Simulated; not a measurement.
## HfPd: energy above relaxed cell and pressure as volume per atom varies

Plane-wave density functional theory, PAW datasets, Gaussian smearing 0.05 eV: one cell in which all forces lie under 0.002 eV/angstrom; stress (xx yy zz yz xz xy) and pressure positive in compression; site moments are of spin alone; formation energy from the elements run alike, uncorrected. The results are calculated, by an electronic-structure code.

Cell of the first row (space group Pm-3m, No. 221):
```
CELL_PARAMETERS angstrom
3.23940 0.00000 0.00000
0.00000 3.23940 0.00000
0.00000 0.00000 3.23940
ATOMIC_POSITIONS crystal
Hf 0.00000 0.00000 0.00000
Pd 0.50000 0.50000 0.50000
```

Settings of every row: paw set soft_2; functional PBEsol; spin treatment none; moment partition spheres; spin axis none; wave cutoff 420 eV; k mesh 10x10x10; SCF start atoms; lower state search light; symmetry use detected.

Atom first moment, atom hubbard u: 0 on all atoms.

Limits: formation energy without spin-orbit coupling on heavy elements; the cell comes from a prototype or a list of computed structures and needn't be the stable phase.

```
row  volume per atom (Å³)  energy above relaxed cell (meV per atom)  pressure (GPa)  formation energy (eV per atom)
  1                16.997                                     15.59            7.44                         -0.6038
  2                17.351                                      3.71            3.51                         -0.6157
  3                17.667                                      0.04            0.36                         -0.6194
  4                17.705                                         0            0.00                         -0.6194
  5                17.738                                      0.04           -0.31                         -0.6194
  6                18.059                                      3.59           -3.16                         -0.6158
  7                18.414                                         ?               ?                               ?
```

Question: what energy above relaxed cell and pressure should row 7 give?

Worked fit of energy above relaxed cell. Take u = (V_r/V)^(2/3) − 1 with V_r = 17.686 Å³ an atom, which is twice the finite (Eulerian) strain; such expansions in the strain, on which the Birch-Murnaghan equation of state is built, carry the rest volume and the bulk modulus. The shown rows have u = 0.02685, 0.01283, 0.00072, -0.00072, -0.00196, -0.01382. Least squares give energy above relaxed cell = 0.003 + 25.46 × u + 20664 × u² meV per atom; a straight line predicts inner rows, each left out in turn, worse (root mean square 3.2 against 0.018 meV per atom). The rows lie off it by 0.01, -0.02, 0.01, 0.00, 0.01, -0.01. Its lowest point lies at u = -0.0006, or V = 17.7 Å³ an atom, and the curvature there gives the bulk modulus at fixed shape and fractions, B = (4/9)(1 + u)² E″(u)/V = 166 GPa. The withheld row has u = -0.02653, so the fit gives 0.003 + 25.46 × (-0.02653) + 20664 × (-0.02653)² = 13.87 meV per atom.

The calculation gave 13.76 meV per atom. The fit lies 0.11 meV per atom (0.71 % of the column's range) above it; its largest miss of a shown row is 0.02 meV per atom. This row lies beyond the range of the fit.

Worked fit of pressure. Take u = (V_r/V)^(2/3) − 1 with V_r = 17.686 Å³ an atom, which is twice the finite (Eulerian) strain; such expansions in the strain, on which the Birch-Murnaghan equation of state is built, carry the rest volume and the bulk modulus. The shown rows have u = 0.02685, 0.01283, 0.00072, -0.00072, -0.00196, -0.01382. Least squares give pressure = 0.179 + 250.53 × u + 677 × u² + 2359 × u³ GPa; a parabola predicts inner rows, each left out in turn, worse (root mean square 0.0067 against 0.002 GPa). All shown rows lie on it to the printed digit. The pressure vanishes at u = -0.0007, or V = 17.71 Å³ an atom, and there the bulk modulus at fixed shape and fractions is B = −V dP/dV = (2/3)(1 + u) dP/du = 166 GPa. The withheld row has u = -0.02653, so the fit gives 0.179 + 250.53 × (-0.02653) + 677 × (-0.02653)² + 2359 × (-0.02653)³ = -6.04 GPa.

The calculation gave -5.99 GPa. The fit lies 0.05 GPa (0.37 % of the column's range) below it; its largest miss of a shown row is 0.00 GPa. This row lies beyond the range of the fit.

The other values of row 7: formation energy -0.6057 eV per atom.

Time and hardware: 7 timed runs behind this (PBEsol single point; inputs of 2 atoms) needed 1.6 to 2.1 s of wall time each (median 1.7 s), on 4 threads (processor not recorded). The program was a development build.
